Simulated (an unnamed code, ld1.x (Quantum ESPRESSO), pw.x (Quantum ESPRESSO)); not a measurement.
From atom to crystal: TM potential for Al (Z = 13)

* Element: Al
* Generator: ld1.x (Quantum ESPRESSO) 7.5
* Type: norm-conserving Troullier–Martins (Kleinman–Bylander form)
* Functional: LDA (PW92)
* Relativity: scalar-relativistic
* Frozen core: [Ne]
* Valence charge: 3
* Reference configuration: 3s1 3p0 (charge +2)
* Partial waves: 3p (bound, empty): rc 2.05 bohr; 3d channel at 0.35 Ry: rc 1.60 bohr; 3s (bound): rc 2.05 bohr
* Local potential: the s channel
* Core correction: none

Atomic tests: cutoffs needed: 10 Ry and 30 Ry (the cutoffs (Ry, on a coarse ladder) from which the occupation-weighted sum of valence levels, in a spherical-Bessel basis at the reference potential, stays within 10 and 1 mRy of its value at 400 Ry); ghost test: no extra level below or beside the all-electron valence levels (p, d, s, f tested) (spherical-Bessel basis up to 400 Ry, 20 bohr box); largest excitation error: +124 meV (all-electron minus pseudo) for 3s2 3p1.3, out of 7 test configurations.

Crystal test: bcc Al in pw.x 7.5, no spin, 14³ k-points, Fermi–Dirac smearing 0.01 Ry, cutoffs 40/160 Ry. The lattice is a test structure that the element need not adopt, and mesh and smearing are coarse.

pw.x input:

```
&control
  calculation='scf', prefix='x', pseudo_dir='./', outdir='./tmp', tstress=.true., disk_io='low'
/
&system
  ibrav=0, nat=1, ntyp=1, ecutwfc=40, ecutrho=160, nbnd=8,
  occupations='smearing', smearing='fd', degauss=0.01
/
&electrons
  conv_thr=1e-09, mixing_beta=0.4, electron_maxstep=70
/
ATOMIC_SPECIES
Al 1.0 Al.UPF
CELL_PARAMETERS angstrom
  -1.59470909 1.59470909 1.59470909
  1.59470909 -1.59470909 1.59470909
  1.59470909 1.59470909 -1.59470909
ATOMIC_POSITIONS crystal
Al 0.0000 0.0000 0.0000
K_POINTS automatic
14 14 14 0 0 0
```

```bash
pw.x < Al.scf.in > Al.scf.out
```

Task: How does the run end?

Result: It converges; the pressure is -3.80 GPa against 0.10 GPa from all-electron LAPW. This is a poor potential for the solid. The log shows:

```
Message from routine setup:
     using ibrav=0 with symmetry is DISCOURAGED, use correct ibrav instead
     lattice parameter (alat)  =       5.2196  a.u.
     unit-cell volume          =     109.4715 (a.u.)^3
     number of electrons       =         3.00
     number of Kohn-Sham states=            8
     kinetic-energy cutoff     =      40.0000  Ry
     charge density cutoff     =     160.0000  Ry
     scf convergence threshold =      1.0E-09
     Exchange-correlation= PW
     number of k points=   104  Fermi-Dirac smearing, width (Ry)=  0.0100
     iteration #  1     ecut=    40.00 Ry     beta= 0.40
     total energy              =      -4.23651133 Ry
     estimated scf accuracy    <       0.06077831 Ry
     iteration #  2     ecut=    40.00 Ry     beta= 0.40
     total energy              =      -4.23184181 Ry
     estimated scf accuracy    <       0.02024713 Ry
     iteration #  3     ecut=    40.00 Ry     beta= 0.40
     total energy              =      -4.23213408 Ry
     estimated scf accuracy    <       0.00000346 Ry
     iteration #  4     ecut=    40.00 Ry     beta= 0.40
     total energy              =      -4.23214170 Ry
     estimated scf accuracy    <       0.00000108 Ry
     iteration #  5     ecut=    40.00 Ry     beta= 0.40
     total energy              =      -4.23214172 Ry
     estimated scf accuracy    <       0.00000004 Ry
     iteration #  6     ecut=    40.00 Ry     beta= 0.40
     the Fermi energy is     7.7070 ev
!    total energy              =      -4.23214172 Ry
     estimated scf accuracy    <          6.5E-12 Ry
     smearing contrib. (-TS)   =      -0.00169170 Ry
     The total energy is F=E-TS. E is the sum of the following terms:
     one-electron contribution =       2.80870650 Ry
     hartree contribution      =       0.00500507 Ry
     xc contribution           =      -1.60988053 Ry
     ewald contribution        =      -5.43428107 Ry
     convergence has been achieved in   6 iterations
          total   stress  (Ry/bohr**3)                   (kbar)     P=      -38.01
```

Run time: one of the runs behind this took 2.3 s (wall time) on one thread of Intel Xeon Platinum 8375C. The machine was shared with other jobs.
